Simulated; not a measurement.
# Ba2LaIrO6: input and output

The input, for the program (plane waves, PAW):

```yaml
crystal:
  lattice:
    - [2.989727, 3.040733, 4.269822]
    - [2.992898, -3.019886, 4.269822]
    - [6.03181, 0.0, 0.0]
  atoms:
    - { symbol: La, position: [0.5, 0.5, 0.0] }
    - { symbol: O, position: [0.207, 0.749, 0.296] }
    - { symbol: O, position: [0.793, 0.251, 0.704] }
    - { symbol: O, position: [0.803, 0.247, 0.236] }
    - { symbol: O, position: [0.197, 0.753, 0.764] }
    - { symbol: Ba, position: [0.752, 0.74, 0.258] }
    - { symbol: Ba, position: [0.248, 0.26, 0.742] }
    - { symbol: Ir, position: [0.0, 0.0, 0.5] }
    - { symbol: O, position: [0.262, 0.188, 0.278] }
    - { symbol: O, position: [0.738, 0.812, 0.722] }
kpoints:
  mp_grid: { grid: [4, 4, 4], shift: [0.5, 0.5, 0.0] }
magnetization:
  spin_polarized: false
scf:
  occupations: { method: cold, width: 0.0452 }
  lower_state_search: "off"
  max_iter: 200
hamiltonian:
  pseudopotentials: { kind: paw }
  xc: pbe
basis:
  ecutwfc: 420
  fft_grid_basis: typed
output:
  forces: true
  stress: true
  eigenvalues: true
  bader: true
  populations: true
  elf: true
  write_potential: true
  volumetric_format: npy
  dos:
    e_range: [-12, 8]
    de: 0.05
    projected: { site_lists: { Ba: [Ba], Ir: [Ir], La: [La], O: [O] } }
checkpoint:
  read: saved_state
```

The run starts from an earlier solution of this cell. 

Excerpt of what it printed:

```
La: projections on atomic orbitals take those of the free atom [Kr 4d10] 4f0 5s2 5p6 5d1 6s2, of charge +0.00 (hamiltonian.pseudopotentials.projection_atoms); the dataset's partial waves leave at most 1.9e-5 of an orbital's norm unspanned inside its sphere
Pseudopotentials: kind: paw
Pseudopotential: La, paw, valence charge 11, recommended cutoff 420 eV (normal), La.paw
Pseudopotential: O, paw, valence charge 6, recommended cutoff 420 eV (normal), O.paw
Pseudopotential: Ba, paw, valence charge 10, recommended cutoff 420 eV (normal), Ba.paw
Pseudopotential: Ir, paw, valence charge 17, recommended cutoff 420 eV (normal), Ir.paw
Functional definition: PBE
  exchange = pbe_x(kappa = kappa, mu = beta*pi^2/3)
  correlation = pbe_c(beta = beta)
Crystal: 10 atoms, lattice volume = 156.090 Å³
Basis set: ecut = 420 eV, 3083 PW (Γ), exchange–correlation on 90×90×90 points (8 copies of the dense FFT grid, shifted against one another)
Bands: 52, of which v1, the nominal top of the filled ones, is band 42 counted from 1 (41 counted from 0)
Symmetry: 2 space group operations
Space group: P-1 (ITA 2), of the structure as read, at distance tolerance 5.4e-5 Å
k-points: 32 of 64
Initial density: read from a saved state, or passed on in memory by an earlier SCF of this step, an earlier step, the calling program or the single point that the run made first
Functional: x = pbe(κ = 0.804, μ = 0.2195), c = pbe(β = 0.0667)
SCF iter   1: F=—  Δρ=6.78e-4  dr2=5.31e-4
SCF iter   2: F=—  S|Δr|=    0.00e0  Δρ=3.43e-4  dr2=1.41e-4
SCF iter   3: F=—  S|Δr|=    0.00e0  Δρ=1.44e-4  dr2=5.04e-5
SCF iter   4: F=—  S|Δr|=    0.00e0  Δρ=6.47e-5  dr2=5.77e-6
SCF iter   5: F=—  S|Δr|=    0.00e0  Δρ=2.64e-5  dr2=1.25e-6
SCF iter   6: F=—  S|Δr|=    0.00e0  Δρ=1.24e-5  dr2=1.61e-7
SCF iter   7: F=-33497.0200 eV  S|Δr|=    0.00e0  Δρ=9.25e-6  dr2=5.97e-8
Free energy (F): -33497.0200 eV
Harris-Foulkes:  -33497.0200 eV  (|F-HF|=9.85e-9)
Internal energy: -33497.0184 eV  (E = F + TS)
E sigma→0 (E₀):  -33497.0195 eV
Entropy (-TS):   -0.0016 eV (-0.161 meV/atom)
Fermi energy:    11.2485 eV
Step filling:    the computed levels leave a gap of 0.0022 eV = 0.0 smearing widths at the electron count; against every level under it full and every level over it empty, smearing changes F+E_penalty+E_count by -1.417 meV and its σ→0 estimate by -0.879 meV
--- Per-component energies (eV) ---
  E_band       = -292.2209
  E_kinetic    = 2204.7066
  E_local      = -5305.2421  (includes V_loc(G=0)·N_el)
  E_nonlocal   = 571.1921
  E_hartree    = 2052.4402
  E_xc         = -1189.8245
  E_vxc        = -1288.6017  (∫ρ·V_xc dr)
  E_paw        = -26038.6305  (= ΣΔE_a)
  E_vpaw       = -579.1717  (= ΣTr[D̂ρ^β])
  E_aug_tail   = 0.0146  (compensation charges beyond the density's cutoff)
  E_ewald      = -5791.6747
  E_smearing   = -0.0016  (= −TS)
--- Forces (eV/Å), atoms counted from 1 ---
  atom   1  La     0.0000     0.0000     0.0000
  atom   2  O     -0.1547     0.3972     0.0138
  atom   3  O      0.1547    -0.3972    -0.0138
  atom   4  O      0.1916    -0.0491    -0.1039
  atom   5  O     -0.1916     0.0491     0.1039
  atom   6  Ba    -0.0854    -0.0797     0.2169
  atom   7  Ba     0.0854     0.0797    -0.2169
  atom   8  Ir     0.0000     0.0000     0.0000
  atom   9  O      0.0461     0.1967     0.7308
  atom  10  O     -0.0461    -0.1967    -0.7308
--- Stress (GPa, compression-positive) ---
        3.5901      -0.2581       0.0658
       -0.2581       3.4474       0.6259
        0.0658       0.6259       4.3401
  P = ⅓ Tr σ = 3.7925 GPa (37.925 kbar)
--- Löwdin populations: 10 sites ---
  site symbol       q [e]
     0     La     10.6516
     1      O      6.8097
     2      O      6.8097
     3      O      6.8111
     4      O      6.8111
     5     Ba      8.1891
     6     Ba      8.1891
     7     Ir     15.3705
     8      O      6.8042
     9      O      6.8042
  spilling = 0.0089 (of n_electrons = 84.0000)
```

Origin: a known structure type with other elements, at an estimated volume, so it need not be a known compound. Caveats: many states at the Fermi level without spin polarisation, so a magnetic state may lie lower; the k mesh is coarse if the cell is a metal; f levels without a U or exact exchange are poorly placed.

Timing: the run behind this (10 atoms in its input) needed 2.8 min of wall time on one thread (processor not recorded). The program was a development build.
